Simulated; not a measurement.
Structure: Al₃GaAs₄ as one 8-atom ordering (Pm-3m) on the rocksalt lattice, at its r2SCAN minimum. The symmetry is Pm-3m (No. 221, cubic); a = 5.271 Å in the conventional setting, 18.31 Å³ an atom. Around Al lie 6 As at 2.64 Å; around As lie 4 Al at 2.64 Å and 2 Ga at 2.64 Å; around Ga lie 6 As at 2.64 Å; around As lie 6 Al at 2.64 Å.

The questions ask for values computed with an electronic-structure code on this geometry. The cell comes from a prototype generator: it can be a known phase or a hypothetical one. No magnetic order is allowed.

Given (6×6×6 mesh): With PBE the bands overlap by 1.38 eV (counted from 1, band 41 peaks at M–Γ (0.33 of the way from M) and band 42 bottoms out at Γ–R (0.20 of the way from Γ)): no gap.

Task: What does PBE+SOC give for the gap (6×6×6 mesh)?

Result: PBE+SOC gives no gap: the lowest nominally empty band dips 1.38 eV below the top of the last filled one (its bottom at Γ–R (0.20 of the way from Γ), the top at M–Γ (0.33 of the way from M)), so the cell is a metal or semimetal at this level.

Task: Estimate the gap with r2SCAN on 6×6×6.

Result: With r2SCAN the bands overlap by 1.20 eV (counted from 1, band 41 peaks at M–Γ (0.33 of the way from M) and band 42 bottoms out at Γ–R (0.20 of the way from Γ)): no gap.

Task: What do these levels agree on?

Result: No level opens a gap, but no hybrid is among them, and semilocal functionals can close a real gap.

Only the levels marked +SOC include spin-orbit coupling.

Where an edge lies off the special points, it is a point of the mesh or the k point where a search put PBE's edge or least direct gap, reused for the other functionals, whose own edges may lie a little apart; PBE's own value is read along its path and can be a few hundredths of an eV high.
